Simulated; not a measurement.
Start of a relaxation of YB2:

```xyz
3
Lattice="3.4174 0.0000 0.0000 0.0000 3.4174 0.0000 0.0000 0.0000 4.8927" Properties=species:S:1:pos:R:3 pbc="T T T"
Y     0.0000    0.0000    0.0000
B     1.7087    1.7087    0.9164
B     1.7087    1.7087    3.9764
```

Level of theory: DFT PBE+D3(BJ), scalar-relativistic, plane waves, PAW. Cutoff 420 eV, Gaussian smearing, Γ-centred meshes. Cell and atoms relax first on a coarse mesh and then on a finer one. In between, the cell is made exact in the group found at 0.06 Å. In metals the finer mesh still leaves noise of several meV/atom or more. The steps can't lower the symmetry of their start. No spin polarisation.

A guess keeps its type if space group and coordination stay and the shape of the cell changes little (axis ratios within about 15 %, angles within 6°); the volume may change.

Task: Does it keep its structure type, or change into something else?

Result: It doesn't keep its type. The symmetry stays P4/mmm (No. 123). The volume per atom shrinks by 25.5 %, from 19.0 to 14.2 Å³. The shortest distance goes from 1.83 Å (B–B) to 1.56 Å (B–B). The ratio c/a of the conventional cell changes by a factor of 0.60. Counting neighbours within 15 % of an atom's shortest distance, the start has B 1, Y 8 and the end B 2, Y 8. In detail, at the end around Y lie 8 B at 2.72 Å; B is surrounded by 2 B at 1.56–1.58 Å and 4 Y at 2.72 Å.

```yaml
crystal:
  lattice:
    - [3.68273, 0.00000, 0.00000]
    - [0.00000, 3.68273, 0.00000]
    - [0.00000, 0.00000, 3.13972]
  atoms:
    - { symbol: Y, position: [0.00000, 0.00000, 0.00000] }
    - { symbol: B, position: [0.50000, 0.50000, 0.24853] }
    - { symbol: B, position: [0.50000, 0.50000, 0.75147] }
```

The last run used a 12×12×14 mesh (in the run's order of axes) for its 3-atom cell and Gaussian smearing of 0.10 eV. The cell is a metal run without spin; a magnetic state may lie lower. Symmetry constrained the relaxation, so the result can be a saddle point.

Wall times with 3 atoms in the input, where recorded: PBE+D3(BJ) single point, 1.7 s; PBE+D3(BJ) cell relaxation (3 runs), 8.2 to 38 s each. They ran on one thread of Arm Neoverse V2. Launch command: `dft run input.yaml --threads 1 --pin off --max-ram 2048MiB --backend cpu --events-out ev --progress --plain --runs-dir out`. This isn't a like-for-like benchmark. The hosts were shared with other jobs. The program was a development build.
